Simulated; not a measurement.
Bi started on an O site next to an O vacancy in monoclinic HfO2, 95 atoms, charge +2 (first site at 0.464, 0.419, 0.580 in fractions of the cell)

All numbers come from an electronic-structure code (PAW, plane waves, no spin–orbit coupling) at the single k point (¼, ¼, ¼) without its symmetry partners. The atoms were relaxed with PBEsol in a fixed cell; other functionals are single points on those atoms unless said otherwise. The valence top and gap of the host come from its small cell on a dense mesh, with the band extrema sought between the mesh points, lined up by the mean potential, PBEsol gap 3.97 eV, HSE06 gap 5.67 eV. The charge correction uses an assumed dielectric constant of 18.

Cell: a = 10.192 Å, b = 10.353 Å, c = 10.541 Å, α = 90.00°, β = 99.61°, γ = 90.00°.

Nearest atoms after relaxation, from the placed atom (for vacancies from the middle of the vacant sites): O at 2.50 Å, Hf at 2.68 Å, O at 2.68 Å, Hf at 2.72 Å, O at 2.86 Å, Hf at 2.92 Å, O at 3.01 Å, Hf at 3.15 Å.

Chemical potentials μ are those of reference phases of the elements at zero temperature by the same functional (the usual solids, diamond for C, grey Sn, and the molecules H2, N2, O2, F2, Cl2, Br2 and S8).

```tsv
functional	E(defect) − E(host) − Σ nμ + q·E_VBM (eV)	monopole (eV)	alignment (eV)	formation energy at E_F = VBM (eV)	moment (μB)	wall time, shared host
PBEsol	9.76	0.44	0.00	10.20	1.0	26 s on NVIDIA GB200 (relaxation)
```

**Question.** Estimate the formation energy and moment that HSE06 gives on these atoms.

**Answer.** 8.86 eV at E_F = VBM (8.42 eV before the monopole term 0.44 eV and the alignment 0.00 eV), moment 1.0 μB.

HSE06 one-electron levels near the gap (the ten most localised at most), from the host's valence top, not corrected for the charge's images:

```csv
level (eV),spin,filling,atoms sharing it,element of the atom with most weight
-0.10,up,1.00,16.3,O
0.12,up,1.00,18.2,O
2.04,up,1.00,5.2,Bi
2.22,down,1.00,5.2,Bi
2.31,up,1.00,5.0,Bi
2.49,down,1.00,5.1,Bi
3.69,up,1.00,5.6,Bi
5.12,down,0.00,6.9,Bi
5.89,down,0.00,15.9,Hf
5.89,up,0.00,16.2,Hf
```

PBEsol tends to spread a hole over several anions where a hybrid would trap it on one, and single points on PBEsol atoms lack that distortion.

All elements are taken at their own reference at once; growth conditions shift these energies, within the limits that competing phases set.

One k point and a cell of this size can leave errors of several tenths of an eV in such numbers.
